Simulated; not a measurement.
## Equation of state of cobalt, diamond

All numbers below come from an electronic-structure code, DFT, RPBE, plane waves (420 eV) with PAW, scalar-relativistic. The PAW files were generated under PBE, with cores re-solved for the functional.

The cell is scaled uniformly from the relaxed one, with fractional coordinates and shape fixed. Energies are extrapolated to zero smearing, pressures are those at the given smearing. Magnetic state: ferromagnetic.

| V (Å³/atom) | E − E₀ (meV/atom) | P (GPa) | sphere moment (μB) |
| --- | --- | --- | --- |
| 14.930 | 87.6 | 15.45 | 1.69 |
| 15.608 | 35.1 | 9.15 | 1.73 |
| 16.287 | 7.8 | 3.97 | 1.76 |
| 16.966 | 0.1 | -0.10 | 1.78 |
| 17.644 | 7.6 | -3.32 | 1.81 |
| 18.323 | 27.4 | -5.88 | 1.83 |
| 19.001 | 56.9 | -7.91 | 1.86 |

Task: Fit a third-order Birch-Murnaghan equation.

Result: V₀ = 16.94 Å³/atom, B₀ = 91 GPa, B₀′ = 5.0.

Run times: 7 timed runs behind this (RPBE equation of state; inputs of 2 atoms) took 6.6 to 8.8 s of wall time each (median 8 s), on 2 threads of Intel Xeon Platinum 8175M (Skylake/Cascade Lake). The hosts were shared, and the program was a development build.
